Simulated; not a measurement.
## Energy, volume and coordination in InGaTe3

These are results of DFT PBE, scalar-relativistic, plane waves, PAW, not measurements. Settings: cutoff 420 eV, Γ-centred meshes spaced at most about 0.3 Å⁻¹, and about 0.25 Å⁻¹ or finer for metals (2π included), Gaussian smearing. No spin polarisation.

These are static total energies at zero pressure. Rows are sorted by volume; energies count from the lowest form computed. Coordination counts Te atoms around Ga and In (those within 1.25 times the shortest such distance or 1.15 times the sum of covalent radii; a plus sign parts nearer from farther groups; the shortest distance is added where it is long for a bond).

```csv
row,form,source,atoms,coordination,V (Å³/atom),gap on mesh (eV),ΔE (meV/atom)
1,"cubic perovskite type, Pm-3m",invented,5,"In 12 from 3.9 Å, Ga 6",32.7,0,22
2,"cubic perovskite type, Pm-3m",invented,5,"In 6, Ga 12 from 4.1 Å",37.7,0,?
3,R-3m,invented,5,"In 6, Ga 6 from 3.4 Å",38.0,0,0
4,P6/mmm,invented,5,"In 12 from 4.2 Å, Ga 6 from 3.2 Å",38.4,0,96
5,P6mm,invented,5,"In 6+1, Ga 1",44.4,0,192
```

The cell of row 2:

```cif
data_structure
_symmetry_space_group_name_H-M 'Pm-3m'
_symmetry_Int_Tables_number 221
_cell_length_a 5.7342
_cell_length_b 5.7342
_cell_length_c 5.7342
_cell_angle_alpha 90.000
_cell_angle_beta 90.000
_cell_angle_gamma 90.000
_cell_volume 188.55
loop_
_atom_site_label
_atom_site_type_symbol
_atom_site_symmetry_multiplicity
_atom_site_Wyckoff_symbol
_atom_site_fract_x
_atom_site_fract_y
_atom_site_fract_z
_atom_site_occupancy
In1 In 1 a 0.00000 0.00000 0.00000 1
Ga1 Ga 1 b 0.50000 0.50000 0.50000 1
Te1 Te 3 d 0.50000 0.00000 0.00000 1
```

Task: How far above the lowest form does the open row lie?

Result: 204 meV/atom, which puts it above row 5, the highest in the table. Counting Te atoms around Ga and In, row 2 has In 6, Ga 12 from 4.1 Å and the lowest form (row 3) has In 6, Ga 6 from 3.4 Å.

An observed structure of this formula, if there is one, may be missing.

For metals, differences of a few meV/atom aren't resolved. These runs have no spin–orbit coupling, which can matter for Te. Cells relaxed within their symmetry can be saddle points. Some types were kept out of the candidates beforehand, so the set may lack a known form.
